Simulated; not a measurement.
The calculation used DFT PBE, scalar-relativistic, plane waves, PAW. Settings: cutoff 420 eV, Γ-centred meshes spaced at most about 0.3 Å⁻¹, and about 0.25 Å⁻¹ or finer for metals (2π included), Gaussian smearing. No spin polarisation.

Each guess is relaxed in cell and atoms at zero pressure, on a coarse mesh first where it starts far from rest and then on a converged one. The steps can't lower the symmetry of the start, but it can rise. Energies are static (0 K, no zero-point motion).

Two unrelaxed guesses for SnS4:

A.

```yaml
crystal:
  lattice:
    - [-3.27047, 3.27047, 3.27047]
    - [3.27047, -3.27047, 3.27047]
    - [3.27047, 3.27047, -3.27047]
  atoms:
    - { symbol: Sn, position: [0.00000, 0.00000, 0.00000] }
    - { symbol: S, position: [0.00000, 0.63058, 0.00000] }
    - { symbol: S, position: [0.36942, 0.36942, 0.36942] }
    - { symbol: S, position: [0.00000, 0.00000, 0.63058] }
    - { symbol: S, position: [0.63058, 0.00000, 0.00000] }
```

B.

```yaml
crystal:
  lattice:
    - [1.56997, 0.90642, 12.35284]
    - [-1.56997, 0.90642, 12.35284]
    - [0.00000, -1.81284, 12.35284]
  atoms:
    - { symbol: Sn, position: [0.00000, 0.00000, 0.00000] }
    - { symbol: S, position: [0.59676, 0.59676, 0.59676] }
    - { symbol: S, position: [0.19874, 0.19874, 0.19874] }
    - { symbol: S, position: [0.80126, 0.80126, 0.80126] }
    - { symbol: S, position: [0.40324, 0.40324, 0.40324] }
```

Question: Do they relax into the same structure? If not, which is lower?

Answer: No. B ends lower, by 0.60 eV/atom. A: I-43m at 28.0 Å³/atom → I-43m at 24.5 Å³/atom; B: R-3m at 21.1 Å³/atom → R-3m at 26.7 Å³/atom. Counting S atoms around Sn (those within 1.25 times the shortest such distance or 1.15 times the sum of covalent radii, 1.27 where that leaves under three; a plus sign parts nearer from farther groups), the end of A has Sn 4+4 and the end of B has Sn 6. The end of B holds S–S nets (shortest 2.28 Å); in the end of A the shortest S–S distance is 3.16 Å. End of A. Conventional cell: a = 6.261 Å. Around Sn lie 4 S at 2.46 Å and 4 S at 2.97 Å; around S lie 1 Sn at 2.46 Å, 1 Sn at 2.97 Å and 6 S at 3.16 Å. End of B. Conventional cell: a = 3.787 Å, c = 32.214 Å. Sn is surrounded by 6 S at 2.62 Å; S on its first site has 3 Sn at 2.62 Å; S on its second site has 3 S at 2.28 Å.

Ends held by symmetry can be saddle points. Even the lowest of the cells shown lies +0.04 eV/atom against the elements. Weakly bound directions are ill-defined at this level, which has no dispersion term (R-3m), and this can change margins and order among such cells. Some types were kept out of the candidates beforehand, so the set may lack a known form.
